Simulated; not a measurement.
# KAg2PS4: the cost of one run

Computed with an electronic-structure code (DFT PBE, scalar-relativistic, plane waves, PAW, unless a step's input says otherwise).

**1. The structure to begin with**

The structure is tetragonal, space group I-42m (No. 121). Conventional cell: a = 6.647 Å, b = 6.647 Å, c = 8.169 Å, α = 90.00°, β = 90.00°, γ = 90.00°. Around K (site symmetry -42m) lie 8 S at 3.21 to 3.40 Å. Ag (site symmetry -4) has 4 S at 2.60 Å as nearest neighbours. P (site symmetry -42m) is surrounded by 4 S at 2.05 Å. S (site symmetry m) is surrounded by 1 P at 2.05 Å and 2 Ag at 2.60 Å.

As a file:

```
K Ag P S
1.0
    -3.32355    3.32355    4.08465
     3.32355   -3.32355    4.08465
     3.32355    3.32355   -4.08465
K Ag P S
1 2 1 4
Cartesian
  0.0000 0.0000 4.0846
  0.0000 3.3236 2.0423
  3.3236 0.0000 2.0423
  0.0000 0.0000 0.0000
  1.2052 1.2052 1.1421
  -2.1184 2.1184 2.9426
  2.1184 2.1184 5.2267
  2.1184 -2.1184 2.9426
```

The structure comes from the Crystallography Open Database.

(A quick probe on a coarse mesh, which set the mesh and smearing, is not shown.)

**3. Reference: the cell as listed**

Input file input.yaml:

```yaml
crystal:
  lattice:
    - [-3.32355, 3.32355, 4.08465]
    - [3.32355, -3.32355, 4.08465]
    - [3.32355, 3.32355, -4.08465]
  atoms:
    - { symbol: K, position: [0.5, 0.5, 0.0] }
    - { symbol: Ag, position: [0.75, 0.25, 0.5] }
    - { symbol: Ag, position: [0.25, 0.75, 0.5] }
    - { symbol: P, position: [0.0, 0.0, 0.0] }
    - { symbol: S, position: [0.32111, 0.32111, 0.36262] }
    - { symbol: S, position: [0.67889, 0.04151, 0.0] }
    - { symbol: S, position: [0.95849, 0.95849, 0.63738] }
    - { symbol: S, position: [0.04151, 0.67889, 0.0] }
basis:
  ecutwfc: 420
kpoints:
  mp_grid: { grid: [6, 6, 6] }
hamiltonian:
  xc: pbe
scf:
  occupations: { method: gaussian, width: 0.02 }
output:
  forces: true
  stress: true
  eigenvalues: true
  populations: true
  write_density: true
  write_potential: true
  elf: true
  volumetric_format: npy
```

The run is started by

```console
$ dft run input.yaml --threads 1 --pin off --max-ram 2560MiB --backend cpu --events-out ev --progress --plain --runs-dir out
```

Q: Estimate wall time and peak memory on 1 thread of Intel Xeon Platinum 8488C (Sapphire Rapids), shared host.

About 21 s, with a peak of 0.63 GiB.
